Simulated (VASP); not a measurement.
# CaO (Lime): what each functional gives, and what it costs, part 3 of 7

How does the gap of CaO (Lime) depend on the functional? Left out of this account: 1 further run (bands with local mBJ: VASP's path bands are not those of the converged potential at this level). LASPH is on for some levels and off for others; the table marks which. The start is a cell from a database of measured crystal structures.

VASP 6.6.1, plane waves and PAW; the level of theory is named at each step.

So far, least gap on mesh and path (eV): step 2 (bands, level LDA) 3.46; step 3 (bands, level PBE) 3.63; step 4 (bands, level r2SCAN) 4.19.

## 5. Bands with TB-mBJ

This step: TB-mBJ; plane waves and PAW (Ca_sv, O) (VASP 6.6.1).

TB-mBJ is a local potential fitted to gaps: it costs far less than a hybrid but gives no energy.

File INCAR:

```
SYSTEM = CaO
PREC = Accurate
ENCUT = 520
EDIFF = 1E-06
NELM = 150
ISMEAR = 0
SIGMA = 0.02
LREAL = .FALSE.
ALGO = Normal
METAGGA = MBJ
LASPH = .TRUE.
NBANDS = 20
LORBIT = 11
LWAVE = .FALSE.
LCHARG = .FALSE.
KPAR = 4
```

File POSCAR:

```
CaO
1.0
    0.0000000000      2.4065000000      2.4065000000
    2.4065000000      0.0000000000      2.4065000000
    2.4065000000      2.4065000000      0.0000000000
Ca O
1 1
Direct
    0.0000000000      0.0000000000      0.0000000000
    0.5000000000      0.5000000000      0.5000000000
```

File KPOINTS:

```
Automatic mesh
0
Gamma
5 5 5
0 0 0
```

File KPOINTS_OPT:

```
Line mode
16
Line-mode
Reciprocal
  0.00000000   0.00000000   0.00000000 GAMMA
  0.50000000   0.00000000   0.50000000 X

  0.50000000   0.00000000   0.50000000 X
  0.50000000   0.25000000   0.75000000 W

  0.50000000   0.25000000   0.75000000 W
  0.37500000   0.37500000   0.75000000 K

  0.37500000   0.37500000   0.75000000 K
  0.00000000   0.00000000   0.00000000 GAMMA

  0.00000000   0.00000000   0.00000000 GAMMA
  0.50000000   0.50000000   0.50000000 L

  0.50000000   0.50000000   0.50000000 L
  0.62500000   0.25000000   0.62500000 U

  0.62500000   0.25000000   0.62500000 U
  0.50000000   0.25000000   0.75000000 W

  0.50000000   0.25000000   0.75000000 W
  0.50000000   0.50000000   0.50000000 L

  0.50000000   0.50000000   0.50000000 L
  0.37500000   0.37500000   0.75000000 K

  0.62500000   0.25000000   0.62500000 U
  0.50000000   0.00000000   0.50000000 X
```

Potentials, in the order of the species: Ca_sv and O (PBE family, release 64).

The run is started by

```bash
$ mpirun -np 4 vasp_std
```

Numbers of over 12 decimals in the logs are rounded to 6 here.

The program printed:

```text
[... set-up lines as in an earlier step ...]
 entering main loop
       N       E                     dE             d eps       ncg     rms          rms(c)
DAV:   1     0.188506603751E+03    0.18851E+03   -0.76195E+03   408   0.806E+02
DAV:   2     0.561641646618E+02   -0.13234E+03   -0.12167E+03   448   0.241E+02
DAV:   3     0.508561200116E+02   -0.53080E+01   -0.52377E+01   544   0.469E+01
DAV:   4     0.507503090600E+02   -0.10581E+00   -0.10570E+00   468   0.594E+00
[...]
DAV:  46     0.524268772121E+02    0.59265E-05   -0.41970E-11   200   0.501E-05    0.724E-06
DAV:  47     0.524268942742E+02    0.17062E-04   -0.54791E-11   200   0.554E-05    0.225E-05
DAV:  48     0.524268940386E+02   -0.23561E-06   -0.15581E-11   200   0.414E-05
   1 F= 0.52426894E+02 E0= 0.52426894E+02  d E =-.667256E-17
 Start KPOINTS_OPT (optional k-point list driver)
k-point batch [1-10\160]
       N       E                     dE             ncg
DAV:   1    -0.307330857556E+03   -0.17840E+04      408
DAV:   2    -0.173284932002E+04   -0.14255E+04      420
DAV:   3    -0.178023407834E+04   -0.47385E+02      524
DAV:   4    -0.178143890022E+04   -0.12048E+01      556
DAV:   5    -0.178145119887E+04   -0.12299E-01      476
DAV:   6    -0.178145163541E+04   -0.43653E-03      508
DAV:   7    -0.178145165623E+04   -0.20828E-04      436
DAV:   8    -0.178145165722E+04   -0.98920E-06      348
[...]
k-point batch [151-160\160]
       N       E                     dE             ncg
DAV:   1    -0.372571309136E+03   -0.76220E+04      400
DAV:   2    -0.176084293822E+04   -0.13883E+04      440
DAV:   3    -0.180562549548E+04   -0.44783E+02      544
DAV:   4    -0.180665363567E+04   -0.10281E+01      472
DAV:   5    -0.180666877238E+04   -0.15137E-01      508
DAV:   6    -0.180666910668E+04   -0.33430E-03      468
DAV:   7    -0.180666911519E+04   -0.85159E-05      496
DAV:   8    -0.180666911539E+04   -0.19796E-06      380
```

The job ended after 31 s (4 MPI ranks of Intel Xeon Platinum 8488C (Sapphire Rapids), shared host; peak memory 0.61 GiB).

OUTCAR, selected parts (step 5):

```text
  Total      -50.3653289    -50.3653289    -50.3653289      0.0000000     -0.0000000     -0.0000000
  in kB    -2895.0406322  -2895.0406322  -2895.0406322      0.0000000     -0.0000000     -0.0000000
  external PRESSURE =   -2895.0406322 kB  Pullay stress =       0.0000000 kB

 POSITION                                       TOTAL-FORCE (eV/Angst)
 -----------------------------------------------------------------------------------
      0.00000      0.00000      0.00000        -0.000000      0.000000      0.000000
      2.40650      2.40650      2.40650         0.000000     -0.000000     -0.000000
 -----------------------------------------------------------------------------------
    total drift:                                0.000000      0.000000      0.000000

  FREE ENERGIE OF THE ION-ELECTRON SYSTEM (eV)
  ---------------------------------------------------
  free  energy   TOTEN  =        52.4268940386 eV

  energy  without entropy=       52.4268940386  energy(sigma->0) =       52.42689404

[... 2 parts as in an earlier step ...]

[... 1 further part left out ...]
[key lines of the parts left out:]
E-fermi :   3.1341
```

This functional is a potential without an energy, so its energies, forces and stress mean nothing and are not read.

The electronic bands at the labelled points (eV, zero at the valence-band top; v1 is the highest filled band, c1 the lowest empty one):

| point | v3 | v2 | v1 | c1 | c2 | c3 | c4 |
| --- | --- | --- | --- | --- | --- | --- | --- |
| Γ | 0.00 | 0.00 | 0.00 | 6.99 | 7.25 | 7.25 | 7.25 |
| 0.47 of the way | -1.33 | -0.22 | -0.22 | 6.23 | 8.08 | 8.45 | 8.65 |
| X | -1.01 | -0.31 | -0.31 | 5.26 | 8.49 | 8.98 | 9.92 |
| 0.53 of the way | -0.96 | -0.77 | -0.51 | 6.04 | 8.63 | 9.08 | 9.57 |
| W | -1.12 | -0.79 | -0.79 | 7.54 | 7.54 | 8.68 | 9.93 |
| 0.53 of the way | -1.08 | -0.89 | -0.71 | 6.77 | 8.47 | 8.78 | 9.79 |
| K | -1.05 | -0.92 | -0.70 | 6.53 | 8.89 | 8.98 | 9.56 |
| 0.53 of the way | -1.35 | -0.80 | -0.36 | 7.29 | 7.99 | 8.30 | 8.64 |
| Γ | 0.00 | 0.00 | 0.00 | 6.99 | 7.25 | 7.25 | 7.25 |
| 0.47 of the way | -1.04 | -0.53 | -0.53 | 7.42 | 7.97 | 7.97 | 8.77 |
| L | -2.05 | -1.08 | -1.08 | 8.13 | 9.02 | 9.02 | 10.54 |
| 0.47 of the way | -1.73 | -0.98 | -0.97 | 7.84 | 8.48 | 9.15 | 9.59 |
| U | -1.05 | -0.92 | -0.70 | 6.53 | 8.89 | 8.98 | 9.56 |
| 0.47 of the way | -1.08 | -0.89 | -0.71 | 6.77 | 8.47 | 8.78 | 9.79 |
| W | -1.12 | -0.79 | -0.79 | 7.54 | 7.54 | 8.68 | 9.93 |
| 0.53 of the way | -1.64 | -0.95 | -0.95 | 7.93 | 8.12 | 9.30 | 9.44 |
| L | -2.05 | -1.08 | -1.08 | 8.13 | 9.02 | 9.02 | 10.54 |
| 0.47 of the way | -1.73 | -0.98 | -0.97 | 7.84 | 8.48 | 9.15 | 9.59 |
| K | -1.05 | -0.92 | -0.70 | 6.53 | 8.89 | 8.98 | 9.56 |
| jump to U | -1.05 | -0.92 | -0.70 | 6.53 | 8.89 | 8.98 | 9.56 |
| 0.53 of the way | -0.99 | -0.51 | -0.41 | 5.57 | 8.62 | 9.20 | 9.66 |
| X | -1.01 | -0.31 | -0.31 | 5.26 | 8.49 | 8.98 | 9.92 |

Of the projections kept (Ca, O), the largest for each band there; the rest of the weight can lie on other orbitals:

| point | v3 | v2 | v1 | c1 | c2 | c3 | c4 |
| --- | --- | --- | --- | --- | --- | --- | --- |
| Γ | O 0.98 | O 0.98 | O 0.98 | Ca 0.64 | Ca 1.00 | Ca 1.00 | Ca 1.00 |
| X | O 0.90 | O 0.96 | O 0.96 | Ca 1.00 | Ca 0.92 | Ca 1.00 | Ca 1.00 |
| W | O 0.89 | O 0.90 | O 0.90 | Ca 0.90 | Ca 0.90 | Ca 0.94 | Ca 1.00 |
| K | O 0.90 | O 0.90 | O 0.90 | Ca 0.92 | Ca 0.92 | Ca 0.91 | Ca 1.00 |
| Γ | O 0.98 | O 0.98 | O 0.98 | Ca 0.64 | Ca 1.00 | Ca 1.00 | Ca 1.00 |
| L | O 0.86 | O 0.86 | O 0.86 | Ca 0.79 | Ca 0.95 | Ca 0.95 | Ca 0.88 |

The electronic bands as a text plot (rows in eV, shown from -2.1 to 8.1 only):

```
    7.9 |  ++        ++    ++ ++  + ++ ++   +    +  +++   ++
    7.4 |+++          +   +  ++ +++++++      +    ++
    7.0 |+++         + + +     +++++          +  +          +
    6.6 |   +       +   +                      ++            +
    6.2 |    +                                                +
    5.7 |     +    +                                           +
    5.3 |      ++++                                             +
    4.9 |
    4.5 |
    4.1 |
    3.6 |
    3.2 |
    2.8 |
    2.4 |
    2.0 |
    1.5 |
    1.1 |
    0.7 |
    0.3 |
   -0.2 |**********           *******                           *
   -0.6 | **      *******  ******   ***       ****           ***
   -1.0 |   *   ****************     * **************************
   -1.4 |    ***         **  *        **     *     **       *
   -1.8 |                  **           *****        *******
         Γ       X    W  K        Γ      L     U  W     L   K|U X
```

The gap is 5.26 eV, indirect, from Γ to X. Against LDA that is +1.80 eV; this run took 2.4 times the core time.

## 6. Bands with SCAN

This step: SCAN; plane waves and PAW (Ca_sv, O) (VASP 6.6.1).

SCAN adds the kinetic-energy density; it is numerically more delicate than r2SCAN.

INCAR, as its differences from that of step 5:

```diff
@@ -4,3 +4,3 @@
 EDIFF = 1E-06
-NELM = 150
+NELM = 100
 ISMEAR = 0
@@ -9,3 +9,3 @@
 ALGO = Normal
-METAGGA = MBJ
+METAGGA = SCAN
 LASPH = .TRUE.
```

POSCAR is that of step 5.

KPOINTS is that of step 5.

KPOINTS_OPT is that of step 5.

The run is started by

```bash
$ mpirun -np 4 vasp_std
```

The program printed:

```text
[... set-up lines as in an earlier step ...]
 entering main loop
       N       E                     dE             d eps       ncg     rms          rms(c)
DAV:   1     0.116847448169E+03    0.11685E+03   -0.78927E+03   408   0.831E+02
DAV:   2    -0.225212906328E+02   -0.13937E+03   -0.12826E+03   448   0.251E+02
DAV:   3    -0.279844493133E+02   -0.54632E+01   -0.53987E+01   548   0.487E+01
DAV:   4    -0.280940250502E+02   -0.10958E+00   -0.10948E+00   476   0.590E+00
[...]
DAV:  12    -0.223529490710E+02    0.64875E-04   -0.78230E-05   456   0.788E-02    0.187E-02
DAV:  13    -0.223529452872E+02    0.37839E-05   -0.72465E-06   428   0.268E-02    0.960E-03
DAV:  14    -0.223529446463E+02    0.64083E-06   -0.87702E-07   340   0.687E-03
   1 F= -.22352945E+02 E0= -.22352945E+02  d E =-.137415E-13
 Start KPOINTS_OPT (optional k-point list driver)
k-point batch [1-10\160]
       N       E                     dE             ncg
DAV:   1    -0.486164895420E+03   -0.19628E+04      408
DAV:   2    -0.191768930512E+04   -0.14315E+04      420
DAV:   3    -0.196481609518E+04   -0.47127E+02      508
DAV:   4    -0.196590761940E+04   -0.10915E+01      548
DAV:   5    -0.196591802419E+04   -0.10405E-01      476
DAV:   6    -0.196591834636E+04   -0.32217E-03      520
DAV:   7    -0.196591835878E+04   -0.12425E-04      388
DAV:   8    -0.196591835926E+04   -0.47725E-06      344
[...]
k-point batch [151-160\160]
       N       E                     dE             ncg
DAV:   1    -0.563669416395E+03   -0.78131E+04      400
DAV:   2    -0.195174922795E+04   -0.13881E+04      444
DAV:   3    -0.199670982555E+04   -0.44961E+02      528
DAV:   4    -0.199754999498E+04   -0.84017E+00      464
DAV:   5    -0.199756280169E+04   -0.12807E-01      520
DAV:   6    -0.199756305934E+04   -0.25766E-03      456
DAV:   7    -0.199756306520E+04   -0.58505E-05      536
DAV:   8    -0.199756306530E+04   -0.10804E-06      304
```

It took 49 s on 4 MPI ranks; peak memory 0.59 GiB.

From OUTCAR (step 6):

```text
  Total       -0.1387247     -0.1387247     -0.1387247      0.0000000     -0.0000000     -0.0000000
  in kB       -7.9740121     -7.9740121     -7.9740121      0.0000000     -0.0000000     -0.0000000
  external PRESSURE =      -7.9740121 kB  Pullay stress =       0.0000000 kB

  FREE ENERGIE OF THE ION-ELECTRON SYSTEM (eV)
  ---------------------------------------------------
  free  energy   TOTEN  =       -22.3529446463 eV

  energy  without entropy=      -22.3529446463  energy(sigma->0) =      -22.35294465

[... 3 parts as in an earlier step ...]

[... 1 further part left out ...]
[key lines of the parts left out:]
E-fermi :   2.0780
```

The electronic bands at the labelled points (eV, zero at the valence-band top; v1 is the highest filled band, c1 the lowest empty one):

| point | v3 | v2 | v1 | c1 | c2 | c3 | c4 |
| --- | --- | --- | --- | --- | --- | --- | --- |
| Γ | 0.00 | 0.00 | 0.00 | 5.35 | 6.82 | 6.82 | 6.82 |
| 0.47 of the way | -1.60 | -0.28 | -0.28 | 5.38 | 7.12 | 8.52 | 8.52 |
| X | -1.30 | -0.38 | -0.38 | 4.16 | 8.72 | 9.60 | 10.20 |
| 0.53 of the way | -1.24 | -0.89 | -0.68 | 5.10 | 8.81 | 8.97 | 10.19 |
| W | -1.27 | -1.05 | -1.05 | 6.88 | 6.89 | 9.07 | 10.21 |
| 0.53 of the way | -1.30 | -1.17 | -0.86 | 5.97 | 8.02 | 9.15 | 10.01 |
| K | -1.32 | -1.20 | -0.78 | 5.67 | 8.62 | 9.24 | 9.71 |
| 0.53 of the way | -1.68 | -0.86 | -0.49 | 6.63 | 7.55 | 7.71 | 8.56 |
| Γ | 0.00 | 0.00 | 0.00 | 5.35 | 6.82 | 6.82 | 6.82 |
| 0.47 of the way | -1.37 | -0.59 | -0.59 | 6.80 | 7.31 | 7.69 | 7.69 |
| L | -2.60 | -1.19 | -1.19 | 7.65 | 9.01 | 9.01 | 9.12 |
| 0.47 of the way | -2.20 | -1.14 | -1.07 | 7.23 | 7.94 | 9.17 | 9.77 |
| U | -1.32 | -1.20 | -0.78 | 5.67 | 8.62 | 9.24 | 9.71 |
| 0.47 of the way | -1.30 | -1.17 | -0.86 | 5.97 | 8.02 | 9.15 | 10.01 |
| W | -1.27 | -1.05 | -1.05 | 6.88 | 6.89 | 9.07 | 10.21 |
| 0.53 of the way | -2.08 | -1.12 | -1.06 | 7.37 | 7.50 | 9.35 | 9.68 |
| L | -2.60 | -1.19 | -1.19 | 7.65 | 9.01 | 9.01 | 9.12 |
| 0.47 of the way | -2.20 | -1.14 | -1.07 | 7.23 | 7.94 | 9.17 | 9.77 |
| K | -1.32 | -1.20 | -0.78 | 5.67 | 8.62 | 9.24 | 9.71 |
| jump to U | -1.32 | -1.20 | -0.78 | 5.67 | 8.62 | 9.24 | 9.71 |
| 0.53 of the way | -1.28 | -0.65 | -0.48 | 4.54 | 8.89 | 9.65 | 9.82 |
| X | -1.30 | -0.38 | -0.38 | 4.16 | 8.72 | 9.60 | 10.20 |

Of the projections kept (Ca, O), the largest for each band there; the rest of the weight can lie on other orbitals:

| point | v3 | v2 | v1 | c1 | c2 | c3 | c4 |
| --- | --- | --- | --- | --- | --- | --- | --- |
| Γ | O 0.98 | O 0.98 | O 0.98 | Ca 0.58 | Ca 1.00 | Ca 1.00 | Ca 1.00 |
| X | O 0.87 | O 0.95 | O 0.95 | Ca 1.00 | Ca 0.89 | Ca 1.00 | Ca 1.00 |
| W | O 0.89 | O 0.88 | O 0.88 | Ca 0.83 | Ca 0.83 | Ca 0.92 | Ca 1.00 |
| K | O 0.88 | O 0.87 | O 0.90 | Ca 0.86 | Ca 0.82 | Ca 0.90 | Ca 1.00 |
| Γ | O 0.98 | O 0.98 | O 0.98 | Ca 0.58 | Ca 1.00 | Ca 1.00 | Ca 1.00 |
| L | O 0.83 | O 0.86 | O 0.86 | Ca 0.68 | Ca 0.93 | Ca 0.93 | Ca 0.74 |

The electronic bands as a text plot (rows in eV, shown from -2.6 to 8.4 only):

```
    8.2 |   +  +    +    +    +   +    +   + ++ +      + ++ +
    7.7 |     +        +  ++++ +      +  ++++         ++++++
    7.3 | ++ +       ++    ++ +++   ++ ++   +    +  ++
    6.8 |+  +         +   +  + ++++++++      +    ++       +
    6.4 | ++         +   +    ++                 +          +
    5.9 | +            ++       +   +         +++            +
    5.4 |+  +       +            +++
    5.0 |    ++                                               +
    4.5 |      +  ++                                           +
    4.1 |       ++                                              +
    3.6 |
    3.1 |
    2.7 |
    2.2 |
    1.8 |
    1.3 |
    0.8 |
    0.4 |
   -0.1 |****                  ******
   -0.5 | *  *******         ****   ***                       ***
   -1.0 |  *        ********** *     * ************************
   -1.4 |   *  ***** *****    *       *       ******         ****
   -1.9 |    **           ****         *     *      **     **
   -2.4 |                               *****         *****
         Γ       X    W  K        Γ      L     U  W     L   K|U X
```

The gap is 4.16 eV, indirect, from Γ to X. Against LDA that is +0.70 eV; this run took 3.8 times the core time.

## 7. Starting orbitals for the hybrid

This step: PBE; plane waves and PAW (Ca_sv, O) (VASP 6.6.1).

A hybrid converges badly from random orbitals, so a cheap semilocal run writes a WAVECAR on the same mesh first.

File INCAR:

```
SYSTEM = CaO
PREC = Accurate
ENCUT = 520
EDIFF = 1E-05
NELM = 100
ISMEAR = 0
SIGMA = 0.02
LREAL = .FALSE.
ALGO = Normal
GGA = PE
NBANDS = 14
LORBIT = 11
LWAVE = .TRUE.
LCHARG = .FALSE.
KPAR = 4
```

POSCAR is that of step 6.

KPOINTS is that of step 6.

The run is started by

```bash
$ mpirun -np 4 vasp_std
```

The program printed:

```text
[... set-up lines as in an earlier step ...]
 entering main loop
       N       E                     dE             d eps       ncg     rms          rms(c)
DAV:   1     0.130814863150E+03    0.13081E+03   -0.86663E+03   280   0.118E+03
DAV:   2    -0.782898914231E+01   -0.13864E+03   -0.12909E+03   352   0.308E+02
DAV:   3    -0.143045849407E+02   -0.64756E+01   -0.64327E+01   310   0.685E+01
DAV:   4    -0.145124327182E+02   -0.20785E+00   -0.20742E+00   420   0.104E+01
DAV:   5    -0.145140548874E+02   -0.16222E-02   -0.16219E-02   310   0.114E+00    0.857E+00
DAV:   6    -0.128600810610E+02    0.16540E+01   -0.58219E+00   292   0.235E+01    0.362E+00
DAV:   7    -0.128040968214E+02    0.55984E-01   -0.55943E-01   352   0.734E+00    0.178E+00
DAV:   8    -0.128018922164E+02    0.22046E-02   -0.72950E-02   316   0.292E+00    0.338E-01
DAV:   9    -0.128011904889E+02    0.70173E-03   -0.82654E-03   350   0.667E-01    0.122E-01
DAV:  10    -0.128019328788E+02   -0.74239E-03   -0.10386E-03   280   0.357E-01    0.629E-02
DAV:  11    -0.128018854879E+02    0.47391E-04   -0.12460E-04   362   0.127E-01    0.524E-03
DAV:  12    -0.128018863894E+02   -0.90153E-06   -0.15047E-05   248   0.345E-02
   1 F= -.12801886E+02 E0= -.12801886E+02  d E =-.974841E-37
 writing wavefunctions
```

Run time: 3.6 s. Hardware: 4 MPI ranks; peak memory 0.53 GiB.

From OUTCAR (step 7):

```text
   k-points           NKPTS =     10   k-points in BZ     NKDIM =     10   number of bands    NBANDS=     14

   NELECT =      16.0000    total number of electrons

 E-fermi :   2.5045

 k-point     1 :       0.0000    0.0000    0.0000
  band No.  band energies     occupation
    ...
      4     -16.0947      2.00000
      5     -13.1954      2.00000
      6       2.3290      2.00000
      7       2.3290      2.00000
      8       2.3290      2.00000
      9       7.0067      0.00000
     10       8.5410      0.00000
     11       8.5410      0.00000
     12       8.5410      0.00000
     13      10.0392      0.00000
    ...

  Total        0.3026080      0.3026080      0.3026080      0.0000000      0.0000000      0.0000000
  in kB       17.3941549     17.3941549     17.3941549      0.0000000      0.0000000      0.0000000
  external PRESSURE =      17.3941549 kB  Pullay stress =       0.0000000 kB

  FREE ENERGIE OF THE ION-ELECTRON SYSTEM (eV)
  ---------------------------------------------------
  free  energy   TOTEN  =       -12.8018863894 eV

  energy  without entropy=      -12.8018863894  energy(sigma->0) =      -12.80188639

[... 9 parts as in an earlier step ...]

[... 8 further parts left out ...]
```

The gap is read on the k-mesh alone, so it is an upper bound where the band edges lie off the mesh.

A gap read on the k-mesh alone can miss the band edges.

This step gave:

```
SCF cycles                     : 12
bands                          : 14
free energy (TOTEN)            : -12.80 eV
Fermi energy                   : 2.505 eV
pressure                       : 1.739 GPa
conduction bottom at k         : 0.4, 0.4, 0
least direct gap at k          : 0.4, 0.4, 0
gap on the k-mesh              : 3.815 eV
least direct gap on the k-mesh : 4.189 eV
```

[end of part 3 of 7]

[Lines on the potential files, build, host, timing and source positions are cut from VASP's logs without a mark.]

[Logs are printed without paths, hosts, clocks, repeated set-up lines and the standing remarks that a program may print on its own settings, such as how far it seeks lower states.]

[Hosts, paths, dates, database ids (printed as entryN), source tags and the programs' standing remarks are cut or masked in the printed files.]

[A measured line is paired with the nearest computed mode of its activity, which favours agreement.]

[In band tables of VASP the shares of atoms and orbitals are scaled to a sum of 1 inside the atoms' spheres.]
